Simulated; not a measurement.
## Is this CdHg₅Se₆ stable against decomposition?

The calculation used DFT PBE, scalar-relativistic, plane waves, PAW. Settings: cutoff 420 eV, Γ-centred meshes spaced at most about 0.3 Å⁻¹, and about 0.25 Å⁻¹ or finer for metals (2π included), Gaussian smearing. No spin polarisation.

The zero of energy is the elements' standard structures at the same level; no fitted shifts are applied. The references include crystalline Hg.

These are static total energies at zero pressure. The k mesh leaves some 4 meV/atom of noise in the energy of each metallic cell. These runs have no spin–orbit coupling, which can matter for Hg. The reference form of Se is held partly by dispersion forces, which this level lacks.

The competitors are the elements and 9 reference phases of this chemical system (from databases or known types, among them Cd2Hg, Cd3Hg, CdHg, CdHg2, CdHg3, CdHgSe2, CdSe, CdSe2), relaxed at the same level; other known phases may be missing.

The candidate was reached from: Cd and Hg ordered on zinc blende sites.

Space group P-4m2 (No. 115). a = 4.422 Å, b = 4.422 Å, c = 18.724 Å, α = 90.00°, β = 90.00°, γ = 90.00°
```tsv
atom	site	symmetry	x	y	z
Cd	1d	-4m2	0.0000	0.0000	0.5000
Hg	2e	2mm.	0.0000	0.0000	0.8326
Hg	1b	-4m2	0.5000	0.5000	0.0000
Hg	2f	2mm.	0.5000	0.5000	0.3346
Se	2g	2mm.	0.5000	0.0000	0.0837
Se	2g	2mm.	0.0000	0.5000	0.2510
Se	2g	2mm.	0.5000	0.0000	0.4184
```

The lowest competing mixture at this composition:

| phase | space group | source | share of atoms | ΔE_f (eV/atom) |
| --- | --- | --- | --- | --- |
| CdSe | F-43m (No. 216) | Materials Project | 0.1667 | -0.633 |
| HgSe | F-43m (No. 216) | COD | 0.8333 | -0.219 |

Q: What are the hull's energy here, the candidate's formation energy and its margin?

A: The hull lies at -0.288 eV/atom, the weighted sum of the last column. The candidate has -0.286 eV/atom, which is level with it within the noise. The candidate matches no cell in the subsets of the Crystallography Open Database and the Materials Project at hand.
